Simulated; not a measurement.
Crystal: GdBr3.

```
CELL_PARAMETERS angstrom
0.00000 3.40544 3.40544
3.40544 0.00000 3.40544
6.81089 6.81089 0.00000
ATOMIC_POSITIONS crystal
Gd 0.00000 0.00000 0.00000
Gd 0.00000 0.00000 0.50000
Br 0.50000 0.50000 0.25000
Br 0.50000 0.50000 0.75000
Br 0.25000 0.25000 0.12500
Br 0.25000 0.25000 0.62500
Br 0.75000 0.75000 0.37500
Br 0.75000 0.75000 0.87500
```

The cell comes from a database or a generator and needn't be the stable form of this composition.

The cell isn't the ideal one: another cell of the same crystal, with 8 atoms.

Base run:

| Property | Result |
| --- | --- |
| Program | unnamed code |
| Functional | LDA |
| Potentials or basis | built-in PAW |
| Cutoff | 420 eV |
| Density cutoff | 1680 eV |
| k mesh | 5 × 5 × 5 |
| Occupations | gaussian, width 0.05 eV |
| Spin | collinear spin, ferrimagnetic start |
| Starting moments | [7.0, -3.5, 0.0, 0.0, 0.0, 0.0, 0.0, 0.0] μB |
| Hubbard terms | Gd f U = 3 eV |

Its results: band gap on the k mesh 1.24 eV; pressure 16.1 GPa; net moment 0.00 μB per cell; site moments Gd +6.96, -6.96; Br -0.00, -0.01, +0.01 μB.

**Question.** The run is repeated on the same cell with these changes: functional from LDA to PBEsol; hubbard terms from Gd f U = 3 eV to Gd f U = 7 eV. What comes out?

**Answer.** Band gap on the k mesh 1.18 eV; pressure 19.2 GPa; net moment 0.00 μB per cell; site moments Gd +7.02, -7.02; Br -0.00, -0.01, +0.01 μB.

Several settings changed at once, so the effect can't be laid on one alone.

Caveats: the magnetic or orbital state may not be the lowest; odd divisions of the mesh miss points on the zone boundary, where band edges often lie, so the gap on the mesh can be too wide; spin-orbit coupling is left out, which moves the levels of the heavy elements; the PAW data sets come from PBE, with cores solved anew for the run's functional, which leaves a small shift of forces and pressure.

A k mesh can miss the band edges.

Not every run made on this cell is shown here.

Wall-clock times with 8 atoms in the input: PBEsol+U single point, 9.8 s; LDA+U single point, 12 s. They ran on 4 threads of Arm Neoverse V2. Launch command: `dft run input.yaml --threads 4 --pin off --max-ram 11264MiB --backend cpu --events-out ev --progress --plain --runs-dir out`. Each time covers all that its run computed. The hosts were shared with other jobs. The program was a development build.
